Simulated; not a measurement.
**ZnAs2: a closer look at a trial structure**

This session takes a relaxed cell of ZnAs2 and sets out to see whether it has a gap, which orbitals make up the states near it and how charge is shared.

Method: DFT PBE, scalar-relativistic, plane waves, PAW.

### Step 1. The structure to begin with

It takes space group P4/mmm (No. 123, tetragonal). Conventional cell: a = 3.988 Å, b = 3.988 Å, c = 3.833 Å, α = 90.00°, β = 90.00°, γ = 90.00°. Zn (site symmetry 4/mmm) has 8 As at 2.77 Å as nearest neighbours. As (site symmetry mmm) is surrounded by 4 Zn at 2.77 Å and 4 As at 2.82 Å.

Coordinates:

```xyz
3
Lattice="3.9880 0.0000 0.0000 0.0000 3.9880 0.0000 0.0000 0.0000 3.8334" Properties=species:S:1:pos:R:3 pbc="T T T"
Zn    1.9940    1.9940    1.9167
As    0.0000    1.9940    0.0000
As    1.9940    0.0000    0.0000
```

The cell was relaxed beforehand at this level, starting from a generated guess, and another structure or a mixture of phases may lie lower. At a tolerance of 0.05 Å it has space group P4/mmm (No. 123); it has 20.32 Å³/atom, an uncorrected energy of +0.20 eV/atom over the elements.

### Step 2. Electronic structure at the relaxed geometry

File input.yaml:

```yaml
crystal:
  lattice:
    - [3.987998427, 0.0, 0.0]
    - [0.0, 3.987998427, 0.0]
    - [0.0, 0.0, 3.833371548]
  atoms:
    - { symbol: Zn, position: [0.5, 0.5, 0.5] }
    - { symbol: As, position: [0.0, 0.5, 0.0] }
    - { symbol: As, position: [0.5, 0.0, 0.0] }
basis:
  ecutwfc: 420
kpoints:
  mp_grid: { grid: [12, 12, 12] }
  band_path:
    path:
      - [[0.0, 0.0, 0.0], [0.0, 0.5, 0.0], [0.5, 0.5, 0.0], [0.0, 0.0, 0.0], [0.0, 0.0, 0.5], [0.0, 0.5, 0.5], [0.5, 0.5, 0.5], [0.0, 0.0, 0.5]]
      - [[0.0, 0.5, 0.0], [0.0, 0.5, 0.5]]
      - [[0.5, 0.5, 0.0], [0.5, 0.5, 0.5]]
    npoints: 14
hamiltonian:
  xc: pbe
scf:
  occupations: { method: gaussian, width: 0.1 }
  n_extra_bands: 7
output:
  forces: true
  stress: true
  eigenvalues: true
  populations: true
  dos: { projected: true, de: 0.02, nscf_kmesh: { grid: [15, 15, 15] } }
  bader: true
  write_density: true
  write_potential: true
  elf: true
  volumetric_format: npy
```

Run with:

```console
dft run input.yaml --threads 1 --pin off --max-ram 2560MiB --backend cpu --events-out ev --progress --plain --runs-dir out
```

Standard output (excerpt; [...] marks lines left out):

```text
Warning: RAYON_NUM_THREADS=1 ignored (pool sized by the plan → 1); use --threads N
scf.n_extra_bands = 7 over 21 filled bands (N_el = 42.0): the run solves 28 bands
[...]
Pseudopotentials: kind: paw
Pseudopotential: Zn, paw, valence charge 12, recommended cutoff 420 eV (normal), Zn.paw
Pseudopotential: As, paw, valence charge 15, recommended cutoff 420 eV (normal), As.paw
Functional definition: PBE
[...]
Crystal: 3 atoms, lattice volume = 60.966 Å³
Basis set: ecut = 420 eV, 1221 PW (Γ), exchange–correlation on 54×54×54 points (8 copies of the dense FFT grid, shifted against one another)
Bands: 28, of which v1, the nominal top of the filled ones, is band 21 counted from 1 (20 counted from 0)
Symmetry: 16 space group operations
Space group: P4/mmm (ITA 123), of the structure as read, at distance tolerance 3.9e-5 Å
k-points: 196 of 1728
[...]
SCF iter   1: F=—  HF=-13030.717185 eV  |F-HF|=—  |Δ(HF+E_count)|=         —  Δρ=1.95e-3  dr2=2.30e-3  ethr=1.77e-3  ⟨swp⟩=5.5  Hψ=24135  notcnv=0  defer=10
[...]
SCF iter   6: F=-13030.717031 eV  HF=-13030.717031 eV  |F-HF|=1.14e-8  |Δ(HF+E_count)|=   2.61e-7  Δρ=5.64e-6  dr2=1.94e-8  ethr=2.38e-10  ⟨swp⟩=11.7  Hψ=39857  notcnv=0
[...]
NSCF: frozen V_eff on 129 k-points
NSCF: frozen V_eff on 288 k-points
SCF converged after 6 iterations
Free energy (F): -13030.717031 eV
[...]
E sigma→0 (E₀):  -13030.713111 eV
Entropy (-TS):   -0.007840 eV (-2.613 meV/atom)
Fermi energy:    9.868288 eV
[...]
--- Forces (eV/Å), atoms counted from 1 ---
  atom   1  Zn     0.00000000     0.00000000     0.00000000
  atom   2  As     0.00000000     0.00000000     0.00000000
  atom   3  As     0.00000000     0.00000000     0.00000000
[...]
--- Stress (GPa, compression-positive) ---
        0.004274       0.000000       0.000000
        0.000000       0.004274       0.000000
        0.000000       0.000000       0.027731
  P = ⅓ Tr σ = 0.0121 GPa (0.121 kbar)
--- Band table (eV; the first three rows and the last of 196) ---
  k-point 0: bands = ["-26.1085", "-26.0822", "-26.0430", "-26.0278", "-26.0278", "-26.0188", "-26.0127", "-26.0036", "-26.0036", "-25.9842", "-3.9470", "1.3997", "2.5463", "2.6129", "2.6129", "2.7141", "3.4461", "5.9934", "5.9934", "7.1254", "9.0458", "12.1722", "12.9195", "13.5168", [...]
--- Löwdin populations: 3 sites ---
  site symbol       q [e]
     0     Zn     10.8517
     1     As     15.4459
     2     As     15.4459
  spilling = 0.006109 (of n_electrons = 42.000000)
--- Bader charges: 3 sites ---
  site symbol  charge [e]  shift [e]
     0     Zn      0.4607     0.0027
     1     As     -0.2304     0.0014
     2     As     -0.2304     0.0014
  estimated error of the sums over rays = 3.0e-4 e
```

Run time: 38 s. Hardware: 1 thread of AMD EPYC 9R14 (Zen 4), shared host; peak memory 0.65 GiB.

Site by site:

```tsv
atom	Löwdin electrons	Bader charge (e)	Bader volume (Å³)
Zn1	10.85	+0.46	14.9
As2	15.45	-0.23	23.0
As3	15.45	-0.23	23.0
```

The Löwdin counts miss 0.26 of the 42 electrons, which the atomic orbitals do not span, so they are no charges.

bands.tsv at the labelled points (eV, zero at the Fermi level; the bands nearest the Fermi level):

```
point  band 18  band 19  band 20  band 21  band 22  band 23  band 24  band 25
    Γ    -3.88    -3.88    -2.74    -0.82     2.30     3.05     3.65     3.65
    X    -2.15    -2.03    -1.06    -0.78    -0.32     0.14     2.47     3.38
    M    -6.57    -5.16     0.55     0.55     3.49     3.82     4.35     4.35
    Γ    -3.88    -3.88    -2.74    -0.82     2.30     3.05     3.65     3.65
    Z    -6.94    -2.69    -2.69     0.30     2.58     3.25     3.25     4.33
    R    -5.27    -4.04    -1.09    -0.61    -0.47     0.21     3.82     4.32
    A    -6.43    -4.92    -3.44    -3.44    -2.60     2.92     5.83     6.39
    Z    -6.94    -2.69    -2.69     0.30     2.58     3.25     3.25     4.33
    X    -2.15    -2.03    -1.06    -0.78    -0.32     0.14     2.47     3.38
    R    -5.27    -4.04    -1.09    -0.61    -0.47     0.21     3.82     4.32
    M    -6.57    -5.16     0.55     0.55     3.49     3.82     4.35     4.35
    A    -6.43    -4.92    -3.44    -3.44    -2.60     2.92     5.83     6.39
```

States per cell in windows of 1 eV, from dos.tsv and pdos.tsv (zero at the Fermi level):

```csv
from,to,total,Zn 4s,Zn 3d,As 4p
-8,-7,8.85,0.02,8.44,0.32
-7,-6,1.49,0.07,1.05,0.21
-6,-5,0.86,0.18,0.08,0.54
-5,-4,1.14,0.15,0.05,0.84
-4,-3,1.48,0.09,0.04,1.23
-3,-2,1.53,0.06,0.03,1.29
-2,-1,1.40,0.06,0.02,1.16
-1,0,1.17,0.09,0.02,0.92
0,1,1.36,0.14,0.02,1.03
1,2,1.19,0.20,0.01,0.79
2,3,1.29,0.29,0.01,0.73
3,4,1.49,0.18,0.00,0.84
4,5,1.71,0.05,0.00,0.65
5,6,1.66,0.06,0.00,0.45
```

A further 24 or so states lie below the table's range.

Density in the ac plane at y = 0.500 (fractional), which holds Zn and As.

Ten even steps from '0' (0.07 e/Å³) to '9' (45.88 e/Å³):
```
542100000000000000000124
221000000000000000000012
000000000000000000000000
000000000000000000000000
000000000000000000000000
000000000000000000000000
000000000000000000000000
000000000001210000000000
000000000024642000000000
000000000137973100000000
000000000024642000000000
000000000001210000000000
000000000000000000000000
000000000000000000000000
000000000000000000000000
000000000000000000000000
000000000000000000000000
221000000000000000000012
542100000000000000000124
753100000000000000000135
```
Columns run along a and rows up along c, over one cell in 24 and 20 even steps from the bottom left corner. Atoms in the plane (fractional): Zn at (0.50, 0.50), As at (0.00, 0.00).

ELF in the same plane.

Ten even steps from '0' (0.00) to '9' (0.70):
```
334688764211111246788643
446788764321112346788764
778998764322222346789987
999998754322222345789999
999987643222222234678999
999875432222222223457899
777654222211011222245677
444433222100000122233444
222222221000000012222222
222222221000000012222222
222222221000000012222222
444433222100000122233444
777654222211011222245677
999875432222222223457899
999987643222222234678999
999998754322222345789999
778998764322222346789987
446788764321112346788764
334688764211111246788643
633578764211111246787533
```
Columns run along a and rows up along c, over one cell in 24 and 20 even steps from the bottom left corner. Atoms in the plane (fractional): Zn at (0.50, 0.50), As at (0.00, 0.00).

Both are smooth PAW fields of the valence electrons: close to the nuclei they are not physical.

The highest ELF values outside the cores: 0.70 beside As, off the lines to its neighbours, 1.0 Å from As.

### Step 3. Changing settings: dispersion d3bj

File input.yaml:

```yaml
crystal:
  lattice:
    - [3.987998427, 0.0, 0.0]
    - [0.0, 3.987998427, 0.0]
    - [0.0, 0.0, 3.833371548]
  atoms:
    - { symbol: Zn, position: [0.5, 0.5, 0.5] }
    - { symbol: As, position: [0.0, 0.5, 0.0] }
    - { symbol: As, position: [0.5, 0.0, 0.0] }
basis:
  ecutwfc: 420
kpoints:
  mp_grid: { grid: [12, 12, 12] }
hamiltonian:
  xc: pbe
  dispersion: d3bj
scf:
  occupations: { method: gaussian, width: 0.1 }
output:
  forces: true
  eigenvalues: true
  stress: true
```

Run with:

```console
dft run input.yaml --threads 1 --pin off --max-ram 2560MiB --backend cpu --events-out ev --progress --plain --runs-dir out
```

Standard output (excerpt; [...] marks lines left out):

```text
Warning: RAYON_NUM_THREADS=1 ignored (pool sized by the plan → 1); use --threads N
[...]
[... 4 set-up lines as earlier in the session ...]
[...]
Crystal: 3 atoms, lattice volume = 60.966 Å³
Basis set: ecut = 420 eV, 1221 PW (Γ), exchange–correlation on 54×54×54 points (8 copies of the dense FFT grid, shifted against one another)
Bands: 26, of which v1, the nominal top of the filled ones, is band 21 counted from 1 (20 counted from 0)
[... 2 set-up lines as earlier in the session ...]
k-points: 196 of 1728
[...]
SCF iter   1: F=—  HF=-13031.876747 eV  |F-HF|=—  |Δ(HF+E_count)|=         —  Δρ=1.96e-3  dr2=2.35e-3  ethr=1.77e-3  ⟨swp⟩=5.4  Hψ=22069  notcnv=0
[...]
SCF converged after 6 iterations
Free energy (F): -13031.876577 eV
[...]
E sigma→0 (E₀):  -13031.872657 eV
Entropy (-TS):   -0.007840 eV (-2.613 meV/atom)
Fermi energy:    9.868287 eV
[...]
--- Forces (eV/Å), atoms counted from 1 ---
  atom   1  Zn     0.00000000     0.00000000     0.00000000
  atom   2  As     0.00000000     0.00000000     0.00000000
  atom   3  As     0.00000000     0.00000000     0.00000000
[...]
--- Stress (GPa, compression-positive) ---
       -3.205589       0.000000       0.000000
        0.000000      -3.205589       0.000000
        0.000000       0.000000      -3.225157
  P = ⅓ Tr σ = -3.2121 GPa (-32.121 kbar)
--- Band table (eV; the first three rows and the last of 196) ---
  k-point 0: bands = ["-26.1085", "-26.0822", "-26.0430", "-26.0278", "-26.0278", "-26.0188", "-26.0127", "-26.0036", "-26.0036", "-25.9842", "-3.9470", "1.3997", "2.5463", "2.6129", "2.6129", "2.7141", "3.4461", "5.9934", "5.9934", "7.1254", "9.0458", "12.1722", "12.9195", "13.5168", [...]
[...]
```

Run time: 8.3 s. Hardware: 1 thread of AMD EPYC 9R14 (Zen 4), shared host; peak memory 0.57 GiB.

```tsv
run	ending	energy change	pressure (GPa)	gap (eV)	force (eV/Å)	cycles	time
step 2	converged	0	0.0	0.00	0.00	6	38 s (other work)
variant	converged	-386.5 meV/atom (with the dispersion term)	-3.2	0.00	0.00	6	8.3 s
```

Changing the dispersion term moves the energy by -386.5 meV/atom, and the pressure goes from 0.0 to -3.2 GPa. The dispersion term adds attraction between atoms and pulls the pressure down.

### Step 4. What came out

```
                 quantity                 value
                      gap          none (metal)
states at the Fermi level  1.39 per eV per cell
            Bader charges  Zn +0.46, As -0.23 e
```

What this shows: Bands cross the Fermi level: a metal at this level of theory. Of the projected weight within 0.25 eV of the Fermi level, the largest part is As 4p (81 %). Bader charges reach 0.5 e, so charge transfer in this metal is moderate.
